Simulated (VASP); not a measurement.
Set up this calculation in VASP 6.6.1, as the native input.

```yaml
Task: relaxation of the atoms
Functional: PBE
Potentials_or_basis: VASP PAW PBE potentials, release 64 (Si, H)
Cutoff: 520 eV
k_mesh: 10 × 10 × 1
Occupations: gaussian, width 0.05 eV
Spin: no spin polarisation
Dipole_correction: yes
Further_INCAR_settings: ALGO = Normal; EDIFF = 1e-07; IBRION = 2; EDIFFG = -0.02; NSW = 90
```

The structure of Si8H lies in POSCAR:

```
Si8H
1.0
    3.8668983000      0.0000000000      0.0000000000
   -1.9334491000      3.3488322000      0.0000000000
    0.0000000000      0.0000000000     29.9752887400
Si H
8 1
Direct
    0.0000000000      0.0000000000      0.3538595900
    0.6666670000      0.3333330000      0.3801923100
    0.6666670000      0.3333330000      0.4591904800
    0.3333330000      0.6666670000      0.4855232000
    0.3333330000      0.6666670000      0.5645213700
    0.0000000000      0.0000000000      0.5908540900
    0.0000000000      0.0000000000      0.6698489100
    0.6666670000      0.3333330000      0.6961816300
    0.0000000000      0.0000000000      0.3038183700
```

The cell was built by a generator and needn't be a form met in nature.

The input as run:

INCAR

```
PREC = Accurate
ENCUT = 520
EDIFF = 1E-7
ISMEAR = 0
SIGMA = 0.05
LREAL = F
LASPH = T
NELM = 120
ALGO = Normal
ISIF = 2
LWAVE = F
LCHARG = F
LDIPOL = T
IDIPOL = 3
DIPOL = 0.5 0.5 0.500
GGA = PE
IBRION = 2
NSW = 90
EDIFFG = -0.02
KPAR = 2
```

KPOINTS

```
regular mesh
0
Gamma
  10 10 1
```

Potentials or basis: VASP PAW PBE potentials, release 64 (Si, H).

Run with:

```sh
$ cat potpaw_PBE.64/Si/POTCAR potpaw_PBE.64/H/POTCAR > POTCAR
$ mpirun -np 2 vasp_std > vasp.out
```

It gave:

| Quantity | Value |
| --- | --- |
| Energy gained by relaxing | 7.0 meV/atom |
| Ionic steps | 19 |
| Band gap on the k mesh | none (metal or under the smearing width) |

It took 10 min on 2 MPI ranks on Intel(R) Xeon(R) 6975P-C (Granite Rapids), on a shared host, peak memory 0.54 GiB a rank.
